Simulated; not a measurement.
**H started in the widest void in zincblende ZnS, 65 atoms, charge +1**

All numbers come from an electronic-structure code (PAW, plane waves, no spin–orbit coupling) at the single k point (¼, ¼, ¼) without its symmetry partners. The atoms were relaxed with PBEsol in a fixed cell; other functionals are single points on those atoms unless said otherwise. The valence top and gap of the host come from its small cell on a dense mesh, with the band extrema sought between the mesh points, lined up by the mean potential, PBEsol gap 2.09 eV, HSE06 gap 3.46 eV. The charge correction uses an assumed dielectric constant of 8.3.

Relaxed structure:

```
CELL_PARAMETERS angstrom
10.71254 0.00000 0.00000
0.00000 10.71254 0.00000
0.00000 0.00000 10.71254
ATOMIC_POSITIONS crystal
Zn 0.00053 0.00082 0.00348
Zn 0.00050 0.00073 0.50267
Zn 0.99953 0.50244 0.00433
Zn 0.00102 0.50198 0.50278
Zn 0.50216 0.99982 0.00428
Zn 0.50172 0.00133 0.50276
Zn 0.50157 0.50182 0.00323
Zn 0.54099 0.54129 0.46167
Zn 0.24979 0.25005 0.00457
Zn 0.24325 0.24348 0.49576
Zn 0.25019 0.75156 0.00333
Zn 0.25043 0.75394 0.50509
Zn 0.75128 0.25047 0.00332
Zn 0.75374 0.25065 0.50506
Zn 0.75145 0.75170 0.00306
Zn 0.75530 0.75558 0.50266
Zn 0.25024 0.00076 0.25302
Zn 0.24994 0.99984 0.75381
Zn 0.25042 0.49931 0.25000
Zn 0.24161 0.50707 0.76299
Zn 0.75150 0.00139 0.25274
Zn 0.75113 0.00102 0.75364
Zn 0.75539 0.50189 0.24880
Zn 0.75381 0.49941 0.75371
Zn 0.00049 0.25051 0.25301
Zn 0.99956 0.25019 0.75383
Zn 0.00110 0.75177 0.25273
Zn 0.00074 0.75140 0.75364
Zn 0.49905 0.25069 0.24999
Zn 0.50684 0.24193 0.76291
Zn 0.50163 0.75567 0.24882
Zn 0.49910 0.75399 0.75367
S 0.12503 0.12528 0.12870
S 0.12400 0.12428 0.62911
S 0.12563 0.62617 0.12794
S 0.12583 0.62645 0.62760
S 0.62589 0.12589 0.12791
S 0.62617 0.12612 0.62758
S 0.62597 0.62626 0.12785
S 0.62893 0.62917 0.62992
S 0.37581 0.37607 0.12621
S 0.35717 0.35751 0.64712
S 0.37456 0.87682 0.12700
S 0.37603 0.87740 0.62767
S 0.87653 0.37482 0.12702
S 0.87713 0.37628 0.62768
S 0.87561 0.87590 0.12803
S 0.87687 0.87715 0.62903
S 0.37653 0.12557 0.37690
S 0.37405 0.12271 0.88111
S 0.37317 0.62959 0.37385
S 0.37629 0.62668 0.87824
S 0.87559 0.12595 0.37805
S 0.87523 0.12540 0.87829
S 0.87592 0.62629 0.37773
S 0.87545 0.62619 0.87775
S 0.12529 0.37681 0.37692
S 0.12238 0.37432 0.88117
S 0.12571 0.87581 0.37806
S 0.12515 0.87553 0.87828
S 0.62934 0.37344 0.37387
S 0.62641 0.37659 0.87821
S 0.62602 0.87620 0.37774
S 0.62589 0.87569 0.87771
H 0.43377 0.43429 0.58087
```

Chemical potentials μ are those of reference phases of the elements at zero temperature by the same functional (the usual solids, diamond for C, grey Sn, and the molecules H2, N2, O2, F2, Cl2, Br2 and S8).

```
functional  E(defect) − E(host) − Σ nμ + q·E_VBM (eV)  monopole (eV)  alignment (eV)  formation energy at E_F = VBM (eV)  moment (μB)              wall time, shared host
    PBEsol                                       0.02           0.23           -0.09                                0.16  0 (no spin)  9.6 s on NVIDIA GB200 (relaxation)
     HSE06                                      -0.37           0.23           -0.09                               -0.23  0 (no spin)                21 s on NVIDIA GB200
```

**Question.** How does the monopole term follow by hand for this cubic cell?

**Answer.** q²·α·e²/(4πε₀)/(2εL) with the Madelung constant α = 2.837 and e²/4πε₀ = 14.40 eV·Å: 1 × 2.837 × 14.40 / (2 × 8.3 × 10.713) = 0.23 eV.

HSE06 one-electron levels near the gap (the ten most localised at most), from the host's valence top, not corrected for the charge's images:

```csv
level (eV),spin,filling,atoms sharing it,element of the atom with most weight
-0.08,both,2.00,46.1,spread
-0.07,both,2.00,47.1,spread
```

All elements are taken at their own reference at once; growth conditions shift these energies, within the limits that competing phases set.

One k point and a cell of this size can leave errors of several tenths of an eV in such numbers.
